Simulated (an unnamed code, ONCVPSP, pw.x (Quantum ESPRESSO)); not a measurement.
What a changed setting does to a pw.x run (fcc H)

Potential: optimised norm-conserving Vanderbilt (ONCV), ONCVPSP 4.0.1.1 (patched build), PBE; core none, reference 1s1; waves: 1s: rc 1.05 bohr, ncon 3, nbas 7, qcut 5.9 1/bohr, 1 projector; p scattering state at 0.31 Ha: rc 0.80 bohr, ncon 4, nbas 7, qcut 11.9 1/bohr, 2 projectors, debl 2.2 Ha; local part: polynomial inside 0.80 bohr (lpopt 4, dvloc0 0 Ha); core correction: none.

The reference run (k-mesh 18³, cutoffs 90/360 Ry, Fermi–Dirac 0.01 Ry, mixing_beta 0.4, conv_thr 1e-9, no spin) gives -1.12 GPa at 2.975 Å³/atom, where all-electron LAPW gives -0.20 GPa. This run, with its own iteration cap, changes ecutrho/ecutwfc to 1, a wrong or extreme entry chosen on purpose.

```
&control
  calculation='scf', prefix='x', pseudo_dir='./', outdir='./tmp', tstress=.true., disk_io='none'
/
&system
  ibrav=0, nat=1, ntyp=1, ecutwfc=90, ecutrho=90, nbnd=7,
  occupations='smearing', smearing='fd', degauss=0.01
/
&electrons
  conv_thr=1e-09, mixing_beta=0.4, electron_maxstep=70
/
ATOMIC_SPECIES
H 1.0 H.UPF
CELL_PARAMETERS angstrom
  0.00000000 1.14152561 1.14152561
  1.14152561 0.00000000 1.14152561
  1.14152561 1.14152561 0.00000000
ATOMIC_POSITIONS crystal
H 0.0000 0.0000 0.0000
K_POINTS automatic
18 18 18 0 0 0
```

```bash
pw.x < H.scf.in > H.scf.out
```

Q: How does the run end?

A: It stops with "set_cutoff: ecutrho <= ecutwfc?!?".

```
Error in routine set_cutoff (1):
     ecutrho <= ecutwfc?!?
```

The run took about 0.5 s on one core of a shared host (Intel(R) Xeon(R) Platinum 8259CL CPU @ 2.50GHz, 96 threads, 755 GiB, load 54).

Quantum ESPRESSO was version 7.5.
